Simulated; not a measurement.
**Calculated with an electronic-structure code: TiSi, relaxation**

input.yaml:

```yaml
crystal:
  lattice:
    - [2.64360182, 0.0, 0.0]
    - [0.0, 2.64360182, 0.0]
    - [0.0, 0.0, 8.1511043]
  atoms:
    - { symbol: Ti, position: [0.0, 0.5, 0.608], spin: 1, spin_axis: [0.0, 0.0, 1.0] }
    - { symbol: Ti, position: [0.5, 0.0, 0.392], spin: 1, spin_axis: [0.0, 0.0, 1.0] }
    - { symbol: Si, position: [0.0, 0.5, 0.13] }
    - { symbol: Si, position: [0.5, 0.0, 0.87] }
  symmetry: { tolerance: 0.0003 }
kpoints:
  mp_grid: { grid: [7, 7, 3], shift: [0, 0, 0] }
magnetization:
  noncollinear: true
  spin_orbit: false
scf:
  occupations: { method: fermi_dirac, width: 0.0442 }
  lower_state_search: "off"
hamiltonian:
  pseudopotentials: { kind: paw }
  xc: pbe
basis:
  ecutwfc: 420
  fft_grid_basis: typed
relax:
  max_steps: 80
  f_tol: 0.03
output:
  forces: true
  stress: true
  eigenvalues: true
  bader: true
  populations: true
  elf: true
  write_potential: true
  volumetric_format: npy
  dos:
    e_range: [-12, 8]
    de: 0.05
    projected: { site_lists: { Si: [Si], Ti: [Ti] } }
    method: { smearing: { sigma: 0.1, scheme: gaussian } }
  write_density: true
checkpoint:
  read: saved_state
```

The command:

```bash
dft run input.yaml --threads 2 --pin off --max-ram 2560MiB --backend cpu --events-out ev --progress --plain --runs-dir out
```

Origin of the cell: a known structure type with other elements, at an estimated volume, so it need not be a known compound.

The saved state is a converged single point of the same cell.

Output (shortened):

```
Warning: output.stress: scf.convergence.dr2_threshold = 1e-7 eV (the SCF's general default) is looser than the 4e-10 eV advised for a printed stress (1e-10 eV for each atom of the cell: 4). W […]
Pseudopotentials: kind: paw
Pseudopotential: Ti, paw, valence charge 12, recommended cutoff 420 eV (normal), Ti.paw
Pseudopotential: Si, paw, valence charge 4, recommended cutoff 420 eV (normal), Si.paw
Functional definition: PBE
  exchange = pbe_x(kappa = kappa, mu = beta*pi^2/3)
  correlation = pbe_c(beta = beta)
Crystal: 4 atoms, lattice volume = 56.965 Å³
Basis set: ecut = 420 eV, 1095 PW (Γ), exchange–correlation on 36×36×120 points (8 copies of the dense FFT grid, shifted against one another)
Bands: 40, of which v1, the nominal top of the filled ones, is band 32 counted from 1 (31 counted from 0)
Symmetry: 16 space group operations + 16 with time reversal
[… 8 lines left out …]
Starting moments: Σ|m| = 2 μB on 2 of 4 sites; this step starts from the density that it was given
Functional: x = pbe(κ = 0.804, μ = 0.219515), c = pbe(β = 0.066725)
SCF iter   1: F=—  HF=-6270.205227 eV  Δρ=4.04e-3  dr2=6.61e-3  dr2_m=1.99e-3  |M|=1.64e-5 ∫|m|=6.74e-3 μB
SCF iter   2: F=—  HF=-6270.214569 eV  Δρ=2.91e-3  dr2=3.46e-3  dr2_m=9.88e-4  |M|=6.28e-4 ∫|m|=5.17e-3 μB
SCF iter   3: F=—  HF=-6270.219292 eV  Δρ=1.93e-3  dr2=1.09e-4  dr2_m=4.89e-4  |M|=1.51e-3 ∫|m|=4.22e-3 μB
SCF iter   4: F=—  HF=-6270.221598 eV  Δρ=1.36e-3  dr2=2.33e-5  dr2_m=2.42e-4  |M|=1.55e-3 ∫|m|=3.44e-3 μB
SCF iter   5: F=—  HF=-6270.223942 eV  Δρ=1.48e-4  dr2=4.99e-6  dr2_m=3.61e-7  |M|=1.47e-3 ∫|m|=1.75e-3 μB
SCF iter   6: F=—  HF=-6270.223946 eV  Δρ=5.24e-5  dr2=6.57e-7  dr2_m=2.10e-7  |M|=1.41e-3 ∫|m|=1.60e-3 μB
SCF iter   7: F=—  HF=-6270.223947 eV  Δρ=3.61e-5  dr2=3.40e-7  dr2_m=1.25e-7  |M|=1.36e-3 ∫|m|=1.47e-3 μB
SCF iter   8: F=-6270.223948 eV  HF=-6270.223948 eV  Δρ=1.12e-5  dr2=3.44e-8  dr2_m=1.64e-8  |M|=1.11e-3 ∫|m|=1.12e-3 μB
SCF iter   9: F=-6270.223948 eV  HF=-6270.223948 eV  Δρ=8.39e-6  dr2=1.33e-8  dr2_m=9.20e-9  |M|=9.52e-4 ∫|m|=9.52e-4 μB
SCF iter  10: F=-6270.223948 eV  HF=-6270.223948 eV  Δρ=5.93e-6  dr2=4.03e-10  dr2_m=4.58e-9  |M|=7.20e-4 ∫|m|=7.20e-4 μB
SCF iter  11: F=-6270.223948 eV  HF=-6270.223948 eV  Δρ=3.09e-6  dr2=5.05e-10  dr2_m=1.25e-9  |M|=3.83e-4 ∫|m|=3.83e-4 μB
SCF iter  12: F=-6270.223948 eV  HF=-6270.223948 eV  Δρ=1.10e-6  dr2=2.64e-10  dr2_m=1.58e-10  |M|=1.11e-4 ∫|m|=1.11e-4 μB
SCF iter  13: F=-6270.223948 eV  HF=-6270.223948 eV  Δρ=3.25e-7  dr2=1.35e-12  dr2_m=1.38e-11  |M|=2.30e-5 ∫|m|=2.30e-5 μB
relax step   1: F+E_penalty+E_count = -6270.223948 eV  Δ(F+E_penalty+E_count) = +0.000e0 eV  max|allowed force component| = 3.954e0 eV/Å  Δτ_max = 0.0000 Å  (13 SCF iters, accepted)
relax step   2: F+E_penalty+E_count = -6271.035164 eV  Δ(F+E_penalty+E_count) = -8.112e-1 eV  max|allowed force component| = 3.606e-1 eV/Å  Δτ_max = 0.1897 Å  (7 SCF iters, dr2 threshold 1.00e-4 eV, accepted)
relax step   3: F+E_penalty+E_count = -6271.053343 eV  Δ(F+E_penalty+E_count) = -1.818e-2 eV  max|allowed force component| = 1.784e-1 eV/Å  Δτ_max = 0.0394 Å  (7 SCF iters, dr2 threshold 8.13e-6 eV, accepted)
relax step   4: F+E_penalty+E_count = -6271.062083 eV  Δ(F+E_penalty+E_count) = -8.740e-3 eV  max|allowed force component| = 8.757e-2 eV/Å  Δτ_max = 0.0385 Å  (9 SCF iters, dr2 threshold 1.99e-6 eV, accepted)
relax step   5: F+E_penalty+E_count = -6271.062295 eV  Δ(F+E_penalty+E_count) = -2.113e-4 eV  max|allowed force component| = 1.248e-1 eV/Å  Δτ_max = 0.0414 Å  (9 SCF iters, dr2 threshold 1.85e-6 eV, accepted)
relax step   6: F+E_penalty+E_count = -6271.064127 eV  Δ(F+E_penalty+E_count) = -1.832e-3 eV  max|allowed force component| = 4.627e-2 eV/Å  Δτ_max = 0.0273 Å  (9 SCF iters, dr2 threshold 3.75e-6 eV, accepted)
relax step   7: F+E_penalty+E_count = -6271.064438 eV  Δ(F+E_penalty+E_count) = -3.119e-4 eV  max|allowed force component| = 2.941e-3 eV/Å  Δτ_max = 0.0073 Å  (8 SCF iters, accepted)
the starting moments were not kept: the SCF closed with an absolute magnetisation of 2.7e-5 μB, where they sum to 2 μB in size (2 sites). That is at most 0.1 of that sum. Measured as dr2_m me […]
SCF 7 converged in 8 iterations: F = -6271.064438 eV  dr2 = 7.93e-12
SCF converged after 8 iterations
Stability not checked: this state was not tested for a lower state beside it, because this non-collinear magnet's GGA is evaluated by the locally collinear projection, under which the energy […]
Magnetization: |M| = 0.0000 μB,  M = (+0.0000, +0.0000, -0.0000) μB
Absolute magnetization: 0.0000 μB (∫|m|, with the PAW one-centre terms)
Moment direction: held on its axis by an average over the rotations of spin about it
  site 0: m = (+0.0000, +0.0000, -0.0000) μB, |m| = 0.0000 μB  (R = 1.09 Å)
  site 1: m = (+0.0000, +0.0000, -0.0000) μB, |m| = 0.0000 μB  (R = 1.09 Å)
  site 2: m = (+0.0000, +0.0000, +0.0000) μB, |m| = 0.0000 μB  (R = 1.09 Å)
  site 3: m = (+0.0000, +0.0000, +0.0000) μB, |m| = 0.0000 μB  (R = 1.09 Å)
Free energy (F): -6271.064438 eV
Harris-Foulkes:  -6271.064438 eV  (|F-HF|=1.82e-11)
Internal energy: -6271.039889 eV  (E = F + TS)
E sigma→0 (E₀):  -6271.052164 eV
Entropy (-TS):   -0.024549 eV (-6.137 meV/atom)
Fermi energy:    13.700029 eV
--- Per-component energies (eV) ---
  E_band       = -239.544088
  E_kinetic    = 638.351366
  E_local      = -2486.131772  (includes V_loc(G=0)·N_el)
  E_nonlocal   = 67.449503
  E_hartree    = 1117.044289
  E_xc         = -310.611849
  E_vxc        = -344.601740  (∫ρ·V_xc dr)
  E_paw        = -3121.723812  (= ΣΔE_a)
  E_vpaw       = -348.700387  (= ΣTr[D̂ρ^β])
  E_aug_tail   = 0.000258  (compensation charges beyond the density's cutoff)
  E_ewald      = -2175.417871
  E_smearing   = -0.024549  (= −TS)
  Σ components = -6271.064438   (vs F -6271.064438, Δ=0.00e0)
--- Forces (eV/Å), atoms counted from 1 ---
  atom   1  Ti     0.000000     0.000000    -0.002941
  atom   2  Ti     0.000000     0.000000     0.002941
  atom   3  Si     0.000000     0.000000    -0.000727
  atom   4  Si     0.000000     0.000000     0.000727
  max |Σ_I F_I| component: 4.34e-19 eV/Å
--- Stress (GPa, compression-positive) ---
        8.590089       0.000000       0.000000
        0.000000       8.590089       0.000000
        0.000000       0.000000       9.994156
  P = ⅓ Tr σ = 9.0581 GPa (90.581 kbar)
--- Relaxed structure (7 steps of the walk, 7 accepted, 0 SCFs on fresh bases) ---
  F+E_penalty+E_count = -6271.064438 eV   max|allowed force component| = 2.941e-3 eV/Å
  atoms:
    - { symbol: Ti, position: [0.0, 0.5, 0.643463] }
    - { symbol: Ti, position: [0.5, 0.0, 0.356537] }
    - { symbol: Si, position: [0.0, 0.5, 0.128323] }
    - { symbol: Si, position: [0.5, 0.0, 0.871677] }
--- Löwdin populations: 4 sites ---
  site symbol       q [e]
     0     Ti     11.7534
     1     Ti     11.7534
     2     Si      4.0555
     3     Si      4.0555
  spilling = 0.011940 (of n_electrons = 32.000000)
--- Bader charges: 4 sites ---
  site symbol  charge [e]  shift [e]  m_x [muB]  m_y [muB]  m_z [muB]
     0     Ti      0.5196     0.0024     0.0000     0.0000     0.0000
     1     Ti      0.5196     0.0024     0.0000     0.0000     0.0000
     2     Si     -0.5196     0.0024     0.0000     0.0000     0.0000
     3     Si     -0.5196     0.0024     0.0000     0.0000     0.0000
  estimated error of the sums over rays = 4.1e-4 e
```

Before:

Space group P4/nmm (No. 129); the run's cell has a = 2.644 Å, b = 2.644 Å, c = 8.151 Å, α = 90.00°, β = 90.00°, γ = 90.00°. Shortest distances: Ti–Ti 2.57 Å, Si–Si 2.64 Å, Si–Ti 2.84 Å.

After:

Space group P4/nmm (No. 129); the run's cell has a = 2.644 Å, b = 2.644 Å, c = 8.151 Å, α = 90.00°, β = 90.00°, γ = 90.00°. Shortest distances: Si–Ti 2.64 Å, Ti–Ti 2.64 Å, Si–Si 2.64 Å.

```
Free energy lowered by  : 210.1 meV/atom
Final pressure          : 9.06 GPa
Relaxation steps listed : 7
Gap on the mesh         : none (metal)
```

Caveats: a starting moment was lost; no moments, though an odd count or open d shells may carry them; the SCF threshold is looser than advised for a stress; the k mesh is coarse if the cell is a metal; the relaxation held the start's symmetry, so the end may be a saddle point.

Time: 260 s of wall time on 2 CPU thread(s) of a shared host, from a saved density.
